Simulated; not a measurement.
Elements on the sites of an ideal zinc blende lattice, at a guessed lattice constant:

```yaml
crystal:
  lattice:
    - [2.77705, 2.77705, 5.55411]
    - [-2.77705, -2.77705, 5.55411]
    - [8.33116, -5.55411, 2.77705]
  atoms:
    - { symbol: Al, position: [0.20000, 0.00000, 0.60000] }
    - { symbol: Al, position: [0.60000, 0.00000, 0.80000] }
    - { symbol: Al, position: [0.40000, 0.00000, 0.20000] }
    - { symbol: Al, position: [0.70000, 0.50000, 0.60000] }
    - { symbol: Al, position: [0.90000, 0.50000, 0.20000] }
    - { symbol: Ga, position: [0.10000, 0.50000, 0.80000] }
    - { symbol: Ga, position: [0.00000, 0.00000, 0.00000] }
    - { symbol: Ga, position: [0.30000, 0.50000, 0.40000] }
    - { symbol: Ga, position: [0.80000, 0.00000, 0.40000] }
    - { symbol: Ga, position: [0.50000, 0.50000, 0.00000] }
    - { symbol: As, position: [0.57500, 0.87500, 0.60000] }
    - { symbol: As, position: [0.47500, 0.37500, 0.80000] }
    - { symbol: As, position: [0.97500, 0.87500, 0.80000] }
    - { symbol: As, position: [0.37500, 0.87500, 0.00000] }
    - { symbol: As, position: [0.77500, 0.87500, 0.20000] }
    - { symbol: As, position: [0.67500, 0.37500, 0.40000] }
    - { symbol: As, position: [0.17500, 0.87500, 0.40000] }
    - { symbol: As, position: [0.07500, 0.37500, 0.60000] }
    - { symbol: As, position: [0.87500, 0.37500, 0.00000] }
    - { symbol: As, position: [0.27500, 0.37500, 0.20000] }
```

Cell and atoms were relaxed without symmetry on coarser meshes and computed once more. Computed with an electronic-structure code, DFT PBE, scalar-relativistic, plane waves, PAW.

Settings: cutoff 420 eV, Γ-centred mesh 4×4×3 on the computed 20-atom cell, Gaussian smearing of 0.02 eV; no spin polarisation.

The relaxation ran on 2×2×2 (shifted) k points with a smearing of 0.1 eV, from sites shaken by 0.02 Å.

Q: What does the relaxation give?

A: A volume of 23.64 Å³/atom and a gap on the mesh of 0.89 eV. It lies 0.42 eV/atom below the elements' standard states (static lattices, no corrections for gases). The atoms leave their sites by 0.01 Å (root mean square) and 0.01 Å at most, and the cell stretches by up to 0.7 % at fixed volume.

```
Al Ga As
1.0
     2.89222    2.89082    5.70299
    -2.88821   -2.89072    5.70093
     8.61817   -5.72805    2.85394
Al Ga As
5 5 10
Cartesian
  2.8620 -5.7415 8.5623
  8.6268 -2.8410 5.7133
  2.8779 0.0173 2.8571
  5.7464 -2.8549 8.5630
  2.8821 0.0156 8.5617
  5.7371 -5.7328 5.7054
  5.7286 -8.6125 8.5594
  2.8682 -2.8632 5.7066
  5.7571 0.0275 5.7082
  8.6148 -5.7225 8.5598
  4.3099 -4.3024 9.9832
  7.1796 -4.2771 7.1363
  7.1773 -4.2848 12.8392
  7.1720 -7.1667 9.9979
  1.4356 -1.4281 9.9754
  4.3142 -1.4164 7.1448
  1.4222 -4.3085 7.1428
  4.3029 -4.2979 4.2729
  1.4507 1.4455 7.1387
  1.4322 -1.4260 4.2730
```

The final mesh leaves forces up to 0.08 eV/Å and stresses up to 0.5 GPa: the relaxation ran on a coarser mesh, so the cell's shape, its bonds and its energy belong partly to that mesh.

An odd mesh misses points on the zone edge, so a gap read on it can be too wide.

Cost: 2 runs of about 8.6 core-minutes in all (earlier runs that led there not counted), on Arm Neoverse V2 (shared hosts).